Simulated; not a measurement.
# Guessed and relaxed cells of CaSn₂O₅

This trial cell of CaSn₂O₅ was written down by chemical analogy (Cmcm, No. 63). Its size is a guess.

start.cif

```cif
data_structure
_symmetry_space_group_name_H-M 'Cmcm'
_symmetry_Int_Tables_number 63
_cell_length_a 3.9500
_cell_length_b 10.9000
_cell_length_c 11.1000
_cell_angle_alpha 90.000
_cell_angle_beta 90.000
_cell_angle_gamma 90.000
_cell_volume 477.91
loop_
_atom_site_label
_atom_site_type_symbol
_atom_site_symmetry_multiplicity
_atom_site_Wyckoff_symbol
_atom_site_fract_x
_atom_site_fract_y
_atom_site_fract_z
_atom_site_occupancy
Ca1 Ca 4 c 0.00000 0.11000 0.25000 1
Sn1 Sn 8 f 0.50000 0.29800 0.40200 1
O1 O 8 f 0.50000 0.45800 0.37800 1
O2 O 4 c 0.50000 0.23600 0.25000 1
O3 O 8 f 0.50000 0.25000 0.57000 1
```

The calculation used an electronic-structure code, DFT PBE, scalar-relativistic, plane waves, PAW. Cutoff 420 eV, Gaussian smearing, Γ-centred meshes. Cell and atoms relax first on a coarse mesh, the cell is then made exact in the group found at 0.06 to 0.08 Å, and last on a converged mesh; the steps can't lower the symmetry of their start. No spin polarisation.

end.cif

```cif
data_structure
_symmetry_space_group_name_H-M 'Cmcm'
_symmetry_Int_Tables_number 63
_cell_length_a 4.0001
_cell_length_b 10.9017
_cell_length_c 10.8529
_cell_angle_alpha 90.000
_cell_angle_beta 90.000
_cell_angle_gamma 90.000
_cell_volume 473.27
loop_
_atom_site_label
_atom_site_type_symbol
_atom_site_symmetry_multiplicity
_atom_site_Wyckoff_symbol
_atom_site_fract_x
_atom_site_fract_y
_atom_site_fract_z
_atom_site_occupancy
Ca1 Ca 4 c 0.00000 0.19278 0.25000 1
Sn1 Sn 8 f 0.50000 0.36823 0.43717 1
O1 O 8 f 0.00000 0.04750 0.39080 1
O2 O 4 c 0.50000 0.30122 0.25000 1
O3 O 8 f 0.50000 0.19420 0.55326 1
```

The symmetry stays Cmcm (No. 63). The volume per atom shrinks by 1.0 %, from 14.9 to 14.8 Å³. The shortest distance goes from 1.76 Å (Sn–O) to 2.02 Å (Sn–O).

```
Volume per atom                           : 14.79 Å³
Density                                   : 5.02 g/cm³
Energy over the elements                  : −1.943 eV/atom
Gap on the 8×8×4 mesh of the 16-atom cell : 1.54 eV
```

Energies over the elements count from the elements' standard structures at the same level (O₂ as a molecule), with no fitted energy shifts. The references include grey tin. Whether it is stable depends on the other phases of the system, which aren't compared here.

The last run used Gaussian smearing of 0.02 eV. Kohn–Sham gaps at this level usually fall short of measured ones. A later test with randomly moved atoms came back to the same energy, though modes that don't fit the test's cell weren't probed.

Of two of the runs behind this (PBE cell relaxation; inputs of 16 atoms), the shorter took 1.9 min of wall time and the longer 5.7 min, on one thread of Intel Xeon at 2.7 GHz. Launch command: `dft run input.yaml --threads 1 --pin off --max-ram 2560MiB --backend cpu --events-out ev --progress --plain --runs-dir out`. The hosts were shared, so the times are rough. The program was a development build.
